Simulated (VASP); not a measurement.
Zr3Al:

```xyz
4
Lattice="-2.9240 2.9240 2.9240 2.9240 -2.9240 2.9240 2.9240 2.9240 -2.9240" Properties=species:S:1:pos:R:3 pbc="T T T"
Zr    2.9240    0.0000    0.0000
Zr    0.0000    2.9240    0.0000
Zr    0.0000    0.0000    2.9240
Al    0.0000    0.0000    0.0000
```

The cell was built by a generator and needn't be a form met in nature.

```yaml
Program: VASP 6.6.1
Task: relaxation of cell and atoms
Functional: PBE
Potentials_or_basis: VASP PAW PBE potentials, release 64 (Zr_sv, Al)
Cutoff: 600 eV
k_mesh: 7 × 7 × 7
Occupations: methfessel-paxton, width 0.2 eV
Spin: no spin polarisation
```

At the start: pressure -4.9 GPa; volume 25.00 Å³/atom.

Question: How do energy, volume and symmetry change on relaxing?

Answer: Over 3 steps the energy falls by 31.1 meV/atom and the volume is 23.08 Å³/atom (-7.7 %); space group Im-3m (No. 229, to 0.05 Å).

The path:
| step | energy change (eV) | largest force (eV/Å) | pressure (GPa) | volume (Å³) |
| --- | --- | --- | --- | --- |
| 1 | 0.0000 | 0.0000 | -4.88 | 100.00 |
| 2 | -0.1028 | 0.0000 | 2.43 | 89.38 |
| 3 | -0.1245 | 0.0000 | 0.01 | 92.31 |

Final structure:
```
Zr Al
1.0
    -2.84703    2.84703    2.84703
     2.84703   -2.84703    2.84703
     2.84703    2.84703   -2.84703
Zr Al
3 1
Direct
  0.00000 0.50000 0.50000
  0.50000 0.00000 0.50000
  0.50000 0.50000 0.00000
  0.00000 0.00000 0.00000
```

The PBE cell relaxation behind this (4 atoms in its input) took 1.9 min of wall time on one MPI rank of Intel Xeon Platinum 8559C (Emerald Rapids). The command was `mpirun -np 1 vasp_std > vasp.out`. The host was shared with other jobs.
